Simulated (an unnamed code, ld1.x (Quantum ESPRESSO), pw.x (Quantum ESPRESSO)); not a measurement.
**What a changed setting does to a pw.x run (bcc Mo)**

Potential: PAW, ld1.x (Quantum ESPRESSO) 7.5, LDA (PW92); core [Ar] 3d10, reference 4s2 4p6 4d5 5s1 5p0; waves: 4s (bound): rcut 1.70, rcutus 2.05 bohr; 5s (bound): rcut 1.70, rcutus 2.05 bohr; 4p (bound): rcut 1.85, rcutus 2.50 bohr; 5p (bound, empty): rcut 1.85, rcutus 2.50 bohr; 4d (bound): rcut 2.45, rcutus 2.65 bohr; 4d channel at 0.2 Ry: rcut 2.45, rcutus 2.65 bohr; local part: all-electron potential smoothed inside 2.15 bohr (lloc = -2); core correction: Bessel-smoothed model core inside 1.60 bohr; augmentation: BESSEL, radius 1.70 bohr.

The reference run (k-mesh 15³, cutoffs 40/320 Ry, Fermi–Dirac 0.01 Ry, mixing_beta 0.4, conv_thr 1e-9, no spin) gives 1.40 GPa at 15.067 Å³/atom, where all-electron LAPW gives 0.24 GPa. This run, with its own iteration cap, changes degauss to 0, a wrong or extreme entry chosen on purpose.

```
&control
  calculation='scf', prefix='x', pseudo_dir='./', outdir='./tmp', tstress=.true., disk_io='none'
/
&system
  ibrav=0, nat=1, ntyp=1, ecutwfc=40, ecutrho=320, nbnd=15,
  occupations='smearing', smearing='fd', degauss=0
/
&electrons
  conv_thr=1e-09, mixing_beta=0.4, electron_maxstep=70
/
ATOMIC_SPECIES
Mo 1.0 Mo.UPF
CELL_PARAMETERS angstrom
  -1.55592598 1.55592598 1.55592598
  1.55592598 -1.55592598 1.55592598
  1.55592598 1.55592598 -1.55592598
ATOMIC_POSITIONS crystal
Mo 0.0000 0.0000 0.0000
K_POINTS automatic
15 15 15 0 0 0
```

```bash
pw.x < Mo.scf.in > Mo.scf.out
```

Problem. How does the run end?

Solution. It stops with "set_occupations: smearing requires a value for gaussian broadening (degauss)".

```
Error in routine  set_occupations (1):
      smearing requires a value for gaussian broadening (degauss)
```

Time and hardware: one of the runs behind this took 1.8 s of wall time on one thread of Arm Neoverse V1. The host was shared with other jobs, which can slow a run.
